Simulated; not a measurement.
## Zn3SeS2: competing structures

Computed with DFT PBE, scalar-relativistic, plane waves, PAW. Settings: cutoff 420 eV, Γ-centred meshes spaced at most about 0.3 Å⁻¹ (2π included), Gaussian smearing. No spin polarisation.

The zero of energy is the elements' standard structures at the same level; no fitted shifts are applied.

Temperature and zero-point effects are left out. The comparison covers the computed candidates alone. Kohn–Sham gaps at this level usually fall short of measured ones. The reference forms of S and Se are held partly by dispersion forces, which this level lacks.

Invented guesses were relaxed alike, and ends that match in structure were merged. ΔE counts from the first row. Coordination counts S or Se atoms around Zn (for each partner element, those within 1.25 times its shortest distance or 1.15 times the sum of covalent radii, where it is the nearest in units of that sum or under 1.3). The ends were matched against large subsets of the Crystallography Open Database and the Materials Project, so a missing match doesn't prove that a structure is unreported.

```tsv
#	reached from	type and space group	atoms	Å³/atom	coordination	ΔE (meV/atom)	gap on mesh (eV)	in databases
1	Se and S ordered on zinc blende sites	I-4m2 (No. 119)	6	21.2	Zn 4	0	1.63	no match
2	Se and S ordered on zinc blende sites	P3m1 (No. 156)	6	21.3	Zn 4	3	1.43	no match
3	S/Se ordered on a cell of ZnS	P6_3mc (No. 186)	12	21.3	Zn 4	4	1.45	no match
4	Se and S ordered on wurtzite sites	P6_3mc (No. 186)	12	21.3	Zn 4	6	1.49	no match
```

The first two are tied within the noise. The first: Space group I-4m2 (No. 119), tetragonal, a = 3.918 Å, c = 16.614 Å. Zn on a site of symmetry 2mm has 2 S at 2.37 Å and 2 Se at 2.46 Å; Zn on a site of symmetry -4m2 has 4 S at 2.37 Å; Se is surrounded by 4 Zn at 2.46 Å; S has 4 Zn at 2.37 Å. Its energy over the elements is −0.778 eV/atom. A negative formation energy is needed for stability but isn't enough: competing phases decide. An observed structure of this formula, if there is one, may be missing.

```yaml
crystal:
  lattice:
    - [-1.95879, 1.95879, 8.30710]
    - [1.95879, -1.95879, 8.30710]
    - [1.95879, 1.95879, -8.30710]
  atoms:
    - { symbol: Zn, position: [0.66071, 0.66071, 0.00000] }
    - { symbol: Zn, position: [0.00000, 0.00000, 0.00000] }
    - { symbol: Zn, position: [0.33929, 0.33929, 0.00000] }
    - { symbol: Se, position: [0.75000, 0.25000, 0.50000] }
    - { symbol: S, position: [0.08035, 0.58035, 0.50000] }
    - { symbol: S, position: [0.41965, 0.91965, 0.50000] }
```

The second: Space group P3m1 (No. 156), trigonal, a = 3.917 Å, c = 9.600 Å. Around Zn on its first site lie 3 S at 2.38 Å and 1 Se at 2.48 Å; Zn on its second site has 4 S at 2.36–2.38 Å; around Se lie 4 Zn at 2.44–2.48 Å; S on its first site has 4 Zn at 2.36–2.38 Å; 2 more sites not described. Counting S or Se atoms around Zn, the first and the second both have Zn 4. Shaken at random and relaxed again, row 2 came back. Cells without such a test can be saddle points.

```cif
data_structure
_symmetry_space_group_name_H-M 'P3m1'
_symmetry_Int_Tables_number 156
_cell_length_a 3.9173
_cell_length_b 3.9173
_cell_length_c 9.5996
_cell_angle_alpha 90.000
_cell_angle_beta 90.000
_cell_angle_gamma 120.000
_cell_volume 127.57
loop_
_atom_site_label
_atom_site_type_symbol
_atom_site_symmetry_multiplicity
_atom_site_Wyckoff_symbol
_atom_site_fract_x
_atom_site_fract_y
_atom_site_fract_z
_atom_site_occupancy
Zn1 Zn 1 a 0.00000 0.00000 0.00959 1
Zn2 Zn 1 c 0.66667 0.33333 0.33349 1
Zn3 Zn 1 b 0.33333 0.66667 0.65651 1
Se1 Se 1 a 0.00000 0.00000 0.75144 1
S1 S 1 c 0.66667 0.33333 0.08742 1
S2 S 1 b 0.33333 0.66667 0.41156 1
```
